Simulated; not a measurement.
Ba2ZrTiO6 on the sites of tetragonal BaTiO3 (relaxed group Pmm2), relaxed with r2SCAN. It is orthorhombic, Pmm2 (No. 25); conventional cell a = 4.114 Å, b = 8.133 Å, c = 4.181 Å, 13.99 Å³ an atom. Ba has 12 O at 2.82–3.01 Å; Ti has 6 O at 1.81–2.37 Å; O has 2 Ti at 2.06 Å and 4 Ba at 2.82–2.91 Å; O has 1 Ti at 1.95 Å and 1 Zr at 2.13 Å and 4 Ba at 2.86–3.00 Å; O has 2 Ti at 1.81–2.37 Å and 4 Ba at 2.85 Å; Zr has 6 O at 2.06–2.13 Å; O has 2 Zr at 2.06 Å and 4 Ba at 2.93–3.01 Å; O has 2 Zr at 2.07–2.11 Å and 4 Ba at 2.95 Å.

```cif
data_structure
_symmetry_space_group_name_H-M 'P 1'
_symmetry_Int_Tables_number 1
_cell_length_a 4.1142
_cell_length_b 8.1334
_cell_length_c 4.1811
_cell_angle_alpha 90.000
_cell_angle_beta 90.000
_cell_angle_gamma 90.000
_cell_volume 139.91
loop_
_atom_site_label
_atom_site_type_symbol
_atom_site_fract_x
_atom_site_fract_y
_atom_site_fract_z
_atom_site_occupancy
Ba1 Ba 0.50000 0.24088 0.41663 1
Ti1 Ti 0.00000 0.00000 0.89136 1
O1 O 0.50000 0.00000 0.93133 1
O2 O 0.00000 0.23834 0.94027 1
O3 O 0.00000 0.00000 0.45795 1
Ba2 Ba 0.50000 0.75912 0.41663 1
Zr1 Zr 0.00000 0.50000 0.92571 1
O4 O 0.50000 0.50000 0.93005 1
O5 O 0.00000 0.76166 0.94027 1
O6 O 0.00000 0.50000 0.42979 1
```

3 runs of a plane-wave code on this cell differ in the functional (and in the settings that go with it). Levels are in eV from each run's valence top; v1 is the last filled band, c1 the first empty one.

Run A, mean stress 0.0 GPa (compression positive):
```tsv
point	v4	v3	v2	v1	c1	c2
Γ	-0.78	-0.50	-0.44	-0.38	2.83	2.87
X	-1.02	-1.01	-0.77	-0.02	3.36	3.92
S	-1.26	-0.83	-0.73	-0.24	3.72	3.92
```

Run B, mean stress +2.8 GPa (compression positive):
```tsv
point	v4	v3	v2	v1	c1	c2
Γ	-0.75	-0.47	-0.42	-0.36	2.42	2.52
X	-1.00	-0.98	-0.73	-0.02	2.96	3.58
S	-1.23	-0.80	-0.72	-0.24	3.36	3.58
```

Run C, mean stress -1.8 GPa (compression positive):
```tsv
point	v4	v3	v2	v1	c1	c2
Γ	-0.83	-0.54	-0.45	-0.39	4.66	4.75
X	-1.07	-1.06	-0.85	-0.03	5.22	5.97
S	-1.31	-0.93	-0.76	-0.27	5.68	5.97
```

**Question.** Match the runs to PBE, r2SCAN, PBE0.

**Answer.** A is r2SCAN, B is PBE, C is PBE0. In order of the gap: PBE 2.42, r2SCAN 2.83, PBE0 4.66 eV. The stress vanishes for r2SCAN, which relaxed the cell.

Spin-unpolarised throughout. Whether this structure exists isn't addressed.

Spin-orbit coupling is left out.

The program warns that its thresholds are loose for a hybrid's stress.

The meshes of the hybrids are coarse, so their gaps aren't converged to the digits shown.

Wall time of the runs with 10 atoms in the input: PBE band structure, 29 s on 2 threads; r2SCAN single point, 37 s on 2 threads; PBE0 single point, 66 s on one NVIDIA H100 GPU, with 2 threads; r2SCAN relaxation, 2.6 min on 2 threads; PBE relaxation, 2.7 min on 2 threads. They ran on 2 threads of AMD EPYC 7R13 (Zen 3), plus one NVIDIA H100 GPU for one of the runs. Launch command of the longest: `dft run input.yaml --threads 2 --pin off --max-ram 29491MiB --backend cpu --events-out ev --progress --plain --runs-dir out`. This isn't a like-for-like benchmark. The hosts were shared, so the times are rough. The program was a development build.
